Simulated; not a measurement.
## ZnS, settings compared

Run with:

```bash
dft run input.yaml --threads 1 --pin off --max-ram 2560MiB --backend cpu --events-out ev --progress --plain --runs-dir out
```

Input:

```yaml
crystal:
  lattice:
    - [0.008924, 2.698129, 2.652938]
    - [2.681281, -0.010683, 2.672545]
    - [2.66858, 2.705035, 0.002018]
  atoms:
    - { symbol: Zn, position: [0.998236, 0.012292, 0.989073] }
    - { symbol: S, position: [0.287163, 0.241362, 0.239204] }
kpoints:
  mp_grid: { grid: [6, 6, 6], shift: [0.5, 0.0, 0.0] }
magnetization:
  spin_polarized: true
scf:
  occupations: { method: fermi_dirac, width: 0.0542 }
hamiltonian:
  pseudopotentials: { kind: paw }
  xc: r2scan
basis:
  ecutwfc: 500
total_charge: 1.0
output:
  forces: true
  stress: true
  eigenvalues: true
```

Origin of the cell: a cell with some sites substituted, so it need not be a known compound.

Output of this run (shortened):

```
SCF iter   1: F=—  HF=-4243.543842 eV  Δρ=1.12e-1  dr2=1.23e1  dr2_τ=7.42e-3  dr2_m=0.00e0  M=0.000 μB ∫|m|=0.000 μB
SCF iter   2: F=—  HF=-4239.940565 eV  Δρ=6.64e-2  dr2=4.96e0  dr2_τ=4.28e-3  dr2_m=0.00e0  M=0.000 μB ∫|m|=0.000 μB
SCF iter   3: F=—  HF=-4237.869742 eV  Δρ=3.11e-2  dr2=4.05e-1  dr2_τ=1.38e-2  dr2_m=1.87e-1  M=1.000 μB ∫|m|=1.001 μB
SCF iter   4: F=—  HF=-4238.145257 eV  Δρ=1.61e-2  dr2=4.22e-1  dr2_τ=9.76e-4  dr2_m=4.43e-3  M=0.811 μB ∫|m|=0.815 μB
SCF iter   5: F=—  HF=-4238.131455 eV  Δρ=8.81e-3  dr2=1.63e-1  dr2_τ=2.46e-4  dr2_m=1.93e-3  M=0.770 μB ∫|m|=0.774 μB
[… 9 lines left out …]
SCF iter  15: F=-4238.267842 eV  HF=-4238.267842 eV  Δρ=7.31e-6  dr2=5.10e-9  dr2_τ=1.39e-10  dr2_m=1.47e-8  M=0.121 μB ∫|m|=0.121 μB
SCF iter  16: F=-4238.267842 eV  HF=-4238.267842 eV  Δρ=2.01e-6  dr2=1.05e-9  dr2_τ=1.29e-11  dr2_m=9.73e-10  M=0.121 μB ∫|m|=0.122 μB
SCF iter  17: F=-4238.267842 eV  HF=-4238.267842 eV  Δρ=9.37e-7  dr2=4.32e-10  dr2_τ=1.43e-12  dr2_m=1.00e-10  M=0.121 μB ∫|m|=0.122 μB
SCF iter  18: F=-4238.267842 eV  HF=-4238.267842 eV  Δρ=4.41e-7  dr2=2.28e-11  dr2_τ=1.21e-12  dr2_m=4.97e-11  M=0.121 μB ∫|m|=0.122 μB
SCF iter  19: F=-4238.267842 eV  HF=-4238.267842 eV  Δρ=1.87e-7  dr2=2.69e-12  dr2_τ=9.70e-14  dr2_m=9.55e-12  M=0.122 μB ∫|m|=0.122 μB
SCF 1 converged in 19 iterations: F = -4238.267842 eV  dr2 = 2.69e-12
SCF converged after 19 iterations
Magnetization: 0.1215 μB (8.5608 up, 8.4392 down)
Absolute magnetization: 0.1222 μB (∫|ρ↑−ρ↓|, with the PAW one-centre terms)
Spin contamination: 0.0002 ħ² per cell (⟨S²⟩ above its minimum at these occupations)
Per-site moments (μB) at R_I (Å): [(0.013274, 0.903501), (0.063248, 0.903501)]
Free energy (F): -4238.267842 eV
Harris-Foulkes:  -4238.267842 eV  (|F-HF|=1.36e-11)
Internal energy: -4238.247867 eV  (E = F + TS)
E sigma→0 (E₀):  -4238.257855 eV
Entropy (-TS):   -0.019975 eV (-9.988 meV/atom)
Fermi energy:    4.279976 eV
--- Per-component energies (eV) ---
  E_band       = -10.137408
  E_kinetic    = 222.726065
  E_local      = -2018.048347  (includes V_loc(G=0)·N_el)
  E_nonlocal   = 639.618668
  E_hartree    = 840.237578
  E_xc         = -205.162055
  E_vxc        = -133.486917  (∫ρ·V_xc dr)
  E_paw        = -2454.953082  (= ΣΔE_a)
  E_vpaw       = -408.139847  (= ΣTr[D̂ρ^β])
  E_aug_tail   = -0.000053  (compensation charges beyond the density's cutoff)
  E_vtau       = 6.717879  (kinetic-family band-sum trace: ∫τ·v_τ [+ j·A + Jᵃ·Aᵃ] dr)
  E_ewald      = -1262.374256
  E_core_change = -0.292385  (= ΣΔE_core)
  E_smearing   = -0.019975  (= −TS)
  E_deformation_potential = 12.138192  (in the stress; not in F)
  Σ components = -4238.267842   (vs F -4238.267842, Δ=0.00e0)
--- Forces (eV/Å), atoms counted from 1 ---
  atom   1  Zn    -0.495808     0.700340     0.433371
  atom   2  S      0.495806    -0.700338    -0.433371
  max |Σ_I F_I| component: 2.08e-6 eV/Å
--- Stress (GPa, compression-positive) ---
        1.429069      -2.240813      -4.315153
       -2.240813       1.053875       2.729461
       -4.315153       2.729461       1.415095
  P = ⅓ Tr σ = 1.2993 GPa (12.993 kbar)
```

The same input was run again with these changes:

1. `scf.occupations.width` 0.0542 → default; `scf.occupations.method` fermi_dirac → tetrahedron_uncorrected
2. `scf.mixing.algorithm` default → broyden; `scf.mixing.beta` default → 0.7; `scf.mixing.ndim` default → 8; `basis.ecutwfc` 500 → "300 eV"
3. `scf.mixing.algorithm` default → broyden; `scf.mixing.beta` default → 0.05
4. `crystal.lattice` scaled; `scf.max_iter` default → 75

```
 run        end  SCF iterations  P (GPa)  max force component (eV/Å)  moment (μB)  ΔE(σ→0) (meV/atom)
base  converged              19        –                       0.700         0.12                   0
   1  converged              15        –                       0.642         0.00               38.11
   2  converged              26        –                       0.704         0.13               66.06
   3  converged              29        –                       0.703         0.00                0.32
   4  converged              12        –                       9.424         0.00                   –
```

Energies are compared only where functional, datasets, charge and starting cell are the same.

Not properties of the system: run 2 (too coarse or loose: `basis.ecutwfc` = "300 eV"), run 4 (a lattice far too small).

Caveats of the base run: charged cell with a uniform background, whose pressure depends on convention; spin is on but no moment was typed; the k mesh is coarse if the cell is a metal.

Run 1: no moments, though an odd count or open d shells may carry them.
Run 2: the cutoff lies below the datasets' advice.
Run 3: no moments, though an odd count or open d shells may carry them.
Run 4: no moments, though an odd count or open d shells may carry them.

Time of the base run: 72 s on 1 thread of Arm Neoverse V1 (shared host), peak memory 0.56 GiB, from the program's own first density.
